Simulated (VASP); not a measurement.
A VASP 6.6.1 single-point calculation on K2S

INCAR

```
SIGMA = 0.02
LWAVE = .FALSE.
NSW = 0
PREC = Single
LREAL = .FALSE.
NELM = 120
ENCUT = 520
EDIFF = 1E-7
ISIF = 2
NBANDS = 19
IBRION = -1
LASPH = .TRUE.
LCHARG = .FALSE.
ISMEAR = -1
GGA = PE
```

KPOINTS

```
KPOINTS created by Atomic Simulation Environment
0
Gamma
6 6 6
0 0 0
```

POSCAR

```
S  K
 1.0000000000000000
    -0.0277706764000000    3.7027568515999998    3.7027568515999998
     3.7027568515999998   -0.0277706764000000    3.7027568515999998
     3.6749861751999999    3.6749861751999999    0.0000000000000000
 S   K
   1   2
Cartesian
 -0.0000000000000000 -0.0000000000000000 -0.0000000000000000
  1.8374930876000000  1.8374930876000000  1.8615547357713200
  5.5124792627999994  5.5124792628000003  5.5439589674286802
```

The recommended PBE PAW datasets give the neutral cell 24 valence electrons.

Command

```
mpirun -np 1 vasp_std
```

OSZICAR

```
N       E                     dE             d eps       ncg     rms          rms(c)
DAV:   1     0.156499195503E+03    0.15650E+03   -0.10868E+04  1748   0.109E+03
DAV:   2     0.198806866735E+01   -0.15451E+03   -0.15012E+03  1950   0.304E+02
DAV:   3    -0.105337299712E+02   -0.12522E+02   -0.12480E+02  3082   0.671E+01
DAV:   4    -0.108459737673E+02   -0.31224E+00   -0.31207E+00  2528   0.100E+01
DAV:   5    -0.108600275165E+02   -0.14054E-01   -0.14053E-01  2733   0.138E+00    0.527E+00
DAV:   6    -0.948117738037E+01    0.13789E+01   -0.37248E+00  2402   0.735E+00    0.478E+00
DAV:   7    -0.939830183631E+01    0.82876E-01   -0.98136E-01  2314   0.318E+00    0.350E+00
DAV:   8    -0.942744929593E+01   -0.29147E-01   -0.28449E-01  1965   0.204E+00    0.106E+00
DAV:   9    -0.941037251958E+01    0.17077E-01   -0.98498E-02  2006   0.899E-01    0.549E-01
DAV:  10    -0.941658672310E+01   -0.62142E-02   -0.12144E-02  1979   0.412E-01    0.166E-01
DAV:  11    -0.941594959375E+01    0.63713E-03   -0.58830E-03  2051   0.238E-01    0.107E-01
DAV:  12    -0.941624121278E+01   -0.29162E-03   -0.22512E-03  2001   0.137E-01    0.112E-01
DAV:  13    -0.941622849615E+01    0.12717E-04   -0.83825E-04  2048   0.910E-02    0.175E-02
DAV:  14    -0.941623166022E+01   -0.31641E-05   -0.26732E-05  2167   0.241E-02    0.127E-02
DAV:  15    -0.941623178259E+01   -0.12237E-06   -0.49567E-06  1912   0.715E-03    0.430E-03
DAV:  16    -0.941623198711E+01   -0.20452E-06   -0.34493E-07  2153   0.248E-03    0.165E-03
DAV:  17    -0.941623204288E+01   -0.55768E-07   -0.43296E-07  1635   0.231E-03
   1 F= -.94162320E+01 E0= -.94162320E+01  d E =-.141231E-10
```

From OUTCAR

```
k-points           NKPTS =     46   k-points in BZ     NKDIM =     46   number of bands    NBANDS=     19

   NELECT =      24.0000    total number of electrons

   dimension x,y,z NGX =    40 NGY =   40 NGZ =   40
   dimension x,y,z NGXF=    40 NGYF=   40 NGZF=   40

  energy-cutoff  :      520.00
  volume of cell :      101.53
      direct lattice vectors                 reciprocal lattice vectors
    -0.027770676  3.702756852  3.702756852    -0.134029302  0.134029302  0.135034522
     3.702756852 -0.027770676  3.702756852     0.134029302 -0.134029302  0.135034522
     3.674986175  3.674986175  0.000000000     0.136054934  0.136054934 -0.135034522

 k-points in reciprocal lattice and weights: KPOINTS created by Atomic Simulation Env
   0.00000000  0.00000000  0.00000000       0.005
   0.16666667  0.00000000  0.00000000       0.019
   0.33333333  0.00000000  0.00000000       0.019
   0.50000000  0.00000000  0.00000000       0.009
   0.16666667  0.16666667  0.00000000       0.009
   0.33333333  0.16666667  0.00000000       0.019
   0.50000000  0.16666667  0.00000000       0.019
  -0.33333333  0.16666667  0.00000000       0.019
   ...

 E-fermi :   0.1187

 k-point     1 :       0.0000    0.0000    0.0000
  band No.  band energies     occupation
      1     -29.5683      2.00000
      2     -29.4861      2.00000
      3     -13.1656      2.00000
      4     -13.1626      2.00000
      5     -13.1587      2.00000
      6     -12.9270      2.00000
      7     -12.9248      2.00000
      8     -12.9231      2.00000
      9      -9.9616      2.00000
     10      -0.5547      2.00000
     11      -0.5426      2.00000
     12      -0.5299      2.00000
     13       2.0313      0.00000
     14       5.1171      0.00000
     15       5.1184      0.00000
     16       7.0932      0.00000
     17       7.1231      0.00000
     18       7.1540      0.00000
     19       8.0152      0.00000

 k-point     2 :       0.1667    0.0000    0.0000
  band No.  band energies     occupation
      1     -29.5625      2.00000
      2     -29.4914      2.00000
      3     -13.1587      2.00000
      4     -13.1495      2.00000
      5     -13.1452      2.00000
      6     -12.9657      2.00000
      7     -12.9445      2.00000
      8     -12.9420      2.00000
      9      -9.9092      2.00000
     10      -0.7236      2.00000
     11      -0.5138      2.00000
     12      -0.4988      2.00000
     13       2.5727      0.00000
     14       5.1528      0.00000
     15       5.1737      0.00000
     16       6.5516      0.00000
     17       7.2523      0.00000
     18       7.2765      0.00000
     19       7.5261      0.00000

 k-point     3 :       0.3333    0.0000    0.0000
  band No.  band energies     occupation
      1     -29.5470      2.00000
      2     -29.5059      2.00000
      3     -13.1503      2.00000
      4     -13.1103      2.00000
      5     -13.1068      2.00000
      6     -13.0412      2.00000
      7     -12.9908      2.00000
      8     -12.9891      2.00000
      9      -9.8106      2.00000
     10      -0.9202      2.00000
     11      -0.4476      2.00000
     12      -0.4362      2.00000
     13       3.5908      0.00000
     14       5.3041      0.00000
     15       5.3648      0.00000
     16       5.5792      0.00000
     17       7.1097      0.00000
     18       7.2913      0.00000
     19       7.3068      0.00000

 ...

  Total        0.3053910      0.3053910      0.3063248      0.0810922      0.0000000      0.0000000
  in kB        4.8193184      4.8193184      4.8340548      1.2797004      0.0000000      0.0000000
  external PRESSURE =       4.8242306 kB  Pullay stress =       0.0000000 kB

 POSITION                                       TOTAL-FORCE (eV/Angst)
 -----------------------------------------------------------------------------------
      0.00000      0.00000      0.00000         0.000000      0.000000     -0.000000
      1.83749      1.83749      1.86155        -0.000000     -0.000000     -0.002225
      5.51248      5.51248      5.54396         0.000000      0.000000      0.002225
 -----------------------------------------------------------------------------------
    total drift:                                0.000000      0.000000      0.000000

  FREE ENERGIE OF THE ION-ELECTRON SYSTEM (eV)
  ---------------------------------------------------
  free  energy   TOTEN  =        -9.4162320429 eV

  energy  without entropy=       -9.4162320429  energy(sigma->0) =       -9.41623204
```

It converged. Results: gap between bands v and c on the k mesh 2.37 eV; least direct gap on the k mesh 2.56 eV; pressure 0.5 GPa. Band v is the last that the valence electrons fill when counted band by band, and c is the next.

On sound settings PBE gives a gap of 2.37 eV on its mesh and a pressure of 0.5 GPa for the intended cell.

The run took about 87 s on one core of a shared host (Intel Xeon Platinum 8488C) and held 0.2 GiB at most.
